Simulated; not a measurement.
Level of theory: DFT PBE, scalar-relativistic, plane waves, PAW. Settings: cutoff 420 eV, Γ-centred meshes spaced at most about 0.3 Å⁻¹, and about 0.25 Å⁻¹ or finer for metals (2π included), Gaussian smearing. No spin polarisation.

Temperature and zero-point effects are left out.

Problem. Which of these relaxed structures of AsSe4 is the lowest in energy?
A. Space group I-43m (No. 217), cubic, a = 6.447 Å. As is surrounded by 4 Se at 2.41 Å; around Se lies 1 As at 2.41 Å.
B. Space group Cmmm (No. 65), orthorhombic, a = 7.199 Å, b = 8.146 Å, c = 3.890 Å. Around As lie 6 Se at 2.66–2.68 Å; around Se on a site of symmetry 2mm lie 2 As at 2.68 Å and 4 Se at 2.98 Å; Se on a site of symmetry m2m has 1 As at 2.66 Å and 5 Se at 2.83–2.98 Å.
C. Space group P-43m (No. 215), cubic, a = 4.945 Å. As has 4 Se at 2.41 Å; Se is surrounded by 1 As at 2.41 Å.

Solution. B. The next of these, A, lies 33 meV/atom higher. Counting Se atoms around As (those within 1.25 times the shortest such distance or 1.15 times the sum of covalent radii, 1.27 where that leaves under three): B has As 6; A has As 4; C has As 4. All come from invented guesses. The lowest form computed isn't among them: it has space group I4/m (No. 87), 26.3 Å³/atom and lies 90 meV/atom below the best shown. Even the lowest of the cells shown lies +0.37 eV/atom against the elements.

The k mesh leaves some 4 meV/atom of noise in the energy of each metallic cell. No dispersion correction is applied, so the spacing and binding between layers, chains or molecules are poorly described (I-43m, P-43m), and this can change margins and order among such cells. In Cmmm, I-43m, P-43m an odd number of electrons in the primitive cell allows no gap without spin; a larger cell or a magnetic state could open one. Cells relaxed within their symmetry can be saddle points. Some candidate types were left out of the draw beforehand, so a known form may be missing.
